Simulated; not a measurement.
## TiGe4Pd2: a bulk modulus from differences

The cell was found from a proposed guess, not taken from experiment.

Level of theory: DFT PBE, scalar-relativistic, plane waves, PAW. Plane waves to 420 eV, an 8×8×6 mesh through Γ for the 7-atom cell and 0.10 eV Gaussian smearing; collinear spin.

```cif
data_structure
_symmetry_space_group_name_H-M 'P4/mmm'
_symmetry_Int_Tables_number 123
_cell_length_a 4.4524
_cell_length_b 4.4524
_cell_length_c 6.0637
_cell_angle_alpha 90.000
_cell_angle_beta 90.000
_cell_angle_gamma 90.000
_cell_volume 120.21
loop_
_atom_site_label
_atom_site_type_symbol
_atom_site_symmetry_multiplicity
_atom_site_Wyckoff_symbol
_atom_site_fract_x
_atom_site_fract_y
_atom_site_fract_z
_atom_site_occupancy
Ti1 Ti 1 c 0.50000 0.50000 0.00000 1
Ge1 Ge 4 i 0.00000 0.50000 0.73993 1
Pd1 Pd 1 d 0.50000 0.50000 0.50000 1
Pd2 Pd 1 a 0.00000 0.00000 0.00000 1
```

The cell was set to several volumes, with shape and atoms relaxed at each where symmetry leaves them free. Pressure is positive in compression, and energies count from the lowest row. No row has a gap on its mesh.

| row | V (Å³/atom) | P (GPa) | ΔE (meV/atom) | largest moment (μB) |
| --- | --- | --- | --- | --- |
| 1 | 15.112 | 18.88 | 107.3 | 0.42 |
| 2 | 15.627 | ? | ? | ? |
| 3 | 16.142 | 7.77 | 23.6 | 0.43 |
| 4 | 16.657 | 3.54 | 5.6 | 0.44 |
| 5 | 17.172 | -0.03 | 0.0 | 0.44 |
| 6 | 17.687 | -3.01 | 5.0 | 0.45 |
| 7 | 18.203 | -5.51 | 18.7 | 0.45 |
| 8 | 18.889 | -8.19 | 48.4 | 0.46 |

Problem. Find B = −V·ΔP/ΔV from rows 4 and 6 and from rows 1 and 3, and from the two its slope B′ and its value B0 at zero pressure.

Solution. Rows 4 and 6 give −(16.657 + 17.687)/2 × (-3.01 − (3.54))/(17.687 − 16.657) = 109.2 GPa at a mean pressure of 0.27 GPa. Rows 1 and 3 give −(15.112 + 16.142)/2 × (7.77 − (18.88))/(16.142 − 15.112) = 168.6 GPa at a mean pressure of 13.32 GPa. So B′ = (168.6 − 109.2)/(13.32 − (0.27)) = 4.55 and B0 = 109.2 − 4.55 × (0.27) = 108.0 GPa. A third-order Birch–Murnaghan fit to all the energies gives B0 = 108.5 GPa and B′ = 4.8.

Problem. Estimate the pressure and energy of row 2.

Solution. From row 5, V0 = 17.172 × (1 + (-0.03)/108.0) = 17.167 Å³/atom. Murnaghan's form P = (B0/B′)·[(V0/V)^B′ − 1] gives (108.0/4.55) × [(17.167/15.627)^4.55 − 1] = 12.67 GPa; the computed pressure is 12.84 GPa, so the estimate is off by -0.17 GPa. The work of compression from row 3, with the mean of the two pressures, gives ΔE = 23.6 + (12.67 + 7.77)/2 × (16.142 − 15.627)/160.2 × 1000 = 56.5 meV/atom (1 eV/Å³ = 160.2 GPa); the computed value is 56.6 meV/atom. Its largest moment is 0.43 μB.

Another magnetic order may lie lower. All volumes keep the k mesh of the relaxed cell. A later test with randomly moved atoms came back to the same energy, though modes that don't fit the test's cell weren't probed.

Wall time of the runs with 7 atoms in the input, where recorded: PBE cell relaxation (2 runs), 27 s to 5.2 min each; PBE fixed-volume relaxation (7 runs), 3.2 to 5.9 min each. They ran on one thread of Intel Xeon at 2.7 GHz. Launch command: `dft run input.yaml --threads 1 --pin off --max-ram 2560MiB --backend cpu --events-out ev --progress --plain --runs-dir out`. The times give a sense of scale, and aren't a controlled comparison. The hosts were shared with other jobs. The program was a development build.
